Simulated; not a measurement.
**Relaxing BeCl₃**

Level of theory: DFT PBE, scalar-relativistic, plane waves, PAW. Cutoff 420 eV, Γ-centred k mesh, Gaussian smearing, no spin polarisation in the final step.

The start puts BeCl₃ on the ReO3 structure type (Pm-3m, No. 221), with Be in place of Re, Cl in place of O, at a guessed volume.

```yaml
crystal:
  lattice:
    - [4.75810, 0.00000, 0.00000]
    - [0.00000, 4.75810, 0.00000]
    - [0.00000, 0.00000, 4.75810]
  atoms:
    - { symbol: Be, position: [0.00000, 0.00000, 0.00000] }
    - { symbol: Cl, position: [0.50000, 0.00000, 0.00000] }
    - { symbol: Cl, position: [0.00000, 0.50000, 0.00000] }
    - { symbol: Cl, position: [0.00000, 0.00000, 0.50000] }
```

Cell and atoms relax at zero pressure; the relaxation can't lower the symmetry of the start. After a coarse first stage the cell is made exact in the group found at 0.06 Å.

Formation energies are uncorrected and refer to the elements' standard structures at the same level (Cl₂ as a molecule).

Question: Describe the relaxed structure.

Answer: It keeps Pm-3m (No. 221). The result has the ReO3 structure. Conventional cell: a = 4.491 Å. Be is coordinated by 6 Cl at 2.25 Å; Cl has 2 Be at 2.25 Å.

Space group Pm-3m (No. 221). a = 4.491 Å, b = 4.491 Å, c = 4.491 Å, α = 90.00°, β = 90.00°, γ = 90.00°
| atom | site | symmetry | x | y | z |
| --- | --- | --- | --- | --- | --- |
| Be | 1a | m-3m | 0.0000 | 0.0000 | 0.0000 |
| Cl | 3d | 4/mm.m | 0.5000 | 0.0000 | 0.0000 |

Question: What are its volume, energy, density and gap?

Answer: The volume per atom is 22.64 Å³, the density is 2.12 g/cm³ and the energy over the elements is -0.55 eV/atom. The gap on the 10×10×10 mesh is 0 eV (a metal).

The final run used a 10×10×10 mesh on its 4-atom cell and 0.10 eV smearing. The k mesh leaves about 4 meV/atom of noise in metals. A structure relaxed within its symmetry needn't be a true minimum. The steps took roughly 18 core-seconds in all.

Cost: 3 runs of about 0.3 core-minutes in all, on Intel Xeon Platinum 8488C (Sapphire Rapids) (shared hosts).